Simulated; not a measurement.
Polymorphs of ScCdC4N4

Computed with an electronic-structure code, DFT PBE, scalar-relativistic, plane waves, PAW. Settings: cutoff 420 eV, Γ-centred meshes spaced at most about 0.3 Å⁻¹, and about 0.25 Å⁻¹ or finer for metals (2π included), Gaussian smearing. Spin is collinear in cells that carry moments; the others ran without spin or lost their moments.

Energies over the elements count from the elements' standard structures at the same level (N₂ as a molecule), with no fitted energy shifts.

These are static total energies at zero pressure. Only the structures computed here compete, so a lower one can exist. A magnetic state wasn't ruled out in cells without spin, among them P4/mmm. The reference form of C is held partly by dispersion forces, which this level lacks. Another magnetic order may lie lower.

Invented guesses were relaxed alike, and ends that match in structure, energy and magnetic state were merged. ΔE counts from the first row. Coordination counts N atoms around C, Cd and Sc (those within 1.25 times the shortest such distance or 1.15 times the sum of covalent radii, 1.27 where that leaves under three; the shortest distance is added where it exceeds 1.18 times the sum of covalent radii). The ends were matched against large subsets of the Crystallography Open Database and the Materials Project, so a missing match doesn't prove that a structure is unreported.

| # | reached from | type and space group | atoms | Å³/atom | coordination | ΔE (meV/atom) | gap on mesh (eV) | moments | in databases |
| --- | --- | --- | --- | --- | --- | --- | --- | --- | --- |
| 1 | two interpenetrating cyanide-bridged diamond nets | P-43m (No. 215) | 10 | 26.2 | Sc 4, Cd 4 from 3.4 Å, C 1 | 0 | 0.00 | parallel, 0.4 μB | no match |
| 2 | stacked square cyanide-bridged sheets | P4/mmm (No. 123) | 10 | 23.8 | Sc 4, Cd 4 from 3.5 Å, C 1 | 109 | 0.00 | none | no match |
| 3 | two interpenetrating cyanide-bridged diamond nets | P-43m (No. 215) | 10 | 27.5 | Sc 4 from 3.4 Å, Cd 4, C 1 | 120 | 0.00 | parallel, 0.4 μB | no match |

The lowest: Space group P-43m (No. 215), cubic, a = 6.398 Å. Sc has 4 N at 2.14 Å; Cd is surrounded by 4 C at 2.23 Å; around C lie 1 N at 1.17 Å and 1 Cd at 2.23 Å; N has 1 C at 1.17 Å and 1 Sc at 2.14 Å. Its energy over the elements is +0.14 eV/atom. It can't be a ground state, since the elements alone are lower. An observed structure of this formula, if there is one, may be missing.

```cif
data_structure
_symmetry_space_group_name_H-M 'P 1'
_symmetry_Int_Tables_number 1
_cell_length_a 6.3975
_cell_length_b 6.3975
_cell_length_c 6.3975
_cell_angle_alpha 90.000
_cell_angle_beta 90.000
_cell_angle_gamma 90.000
_cell_volume 261.84
loop_
_atom_site_label
_atom_site_type_symbol
_atom_site_fract_x
_atom_site_fract_y
_atom_site_fract_z
_atom_site_occupancy
Sc1 Sc 0.50000 0.50000 0.50000 1
Cd1 Cd 0.00000 0.00000 0.00000 1
C1 C 0.20089 0.20089 0.20089 1
C2 C 0.20089 0.79911 0.79911 1
C3 C 0.79911 0.20089 0.79911 1
C4 C 0.79911 0.79911 0.20089 1
N1 N 0.30674 0.30674 0.30674 1
N2 N 0.30674 0.69326 0.69326 1
N3 N 0.69326 0.30674 0.69326 1
N4 N 0.69326 0.69326 0.30674 1
```

The second: Space group P4/mmm (No. 123), tetragonal, a = 7.998 Å, c = 3.717 Å. Around Sc lie 4 N at 2.17 Å; around Cd lie 4 C at 2.32 Å; C is surrounded by 1 N at 1.17 Å and 1 Cd at 2.32 Å; around N lie 1 C at 1.17 Å and 1 Sc at 2.17 Å. The shortest distance is 1.17 Å (C–N) in the first and 1.17 Å (C–N) in the second. Cells relaxed within their symmetry can be saddle points.

```yaml
crystal:
  lattice:
    - [7.99800, 0.00000, 0.00000]
    - [0.00000, 7.99800, 0.00000]
    - [0.00000, 0.00000, 3.71673]
  atoms:
    - { symbol: Sc, position: [0.50000, 0.50000, 0.00000] }
    - { symbol: Cd, position: [0.00000, 0.00000, 0.00000] }
    - { symbol: C, position: [0.20468, 0.79532, 0.00000] }
    - { symbol: C, position: [0.79532, 0.20468, 0.00000] }
    - { symbol: C, position: [0.20468, 0.20468, 0.00000] }
    - { symbol: C, position: [0.79532, 0.79532, 0.00000] }
    - { symbol: N, position: [0.30814, 0.69186, 0.00000] }
    - { symbol: N, position: [0.69186, 0.30814, 0.00000] }
    - { symbol: N, position: [0.30814, 0.30814, 0.00000] }
    - { symbol: N, position: [0.69186, 0.69186, 0.00000] }
```

Some types were kept out of the candidates beforehand, so the set may lack a known form.
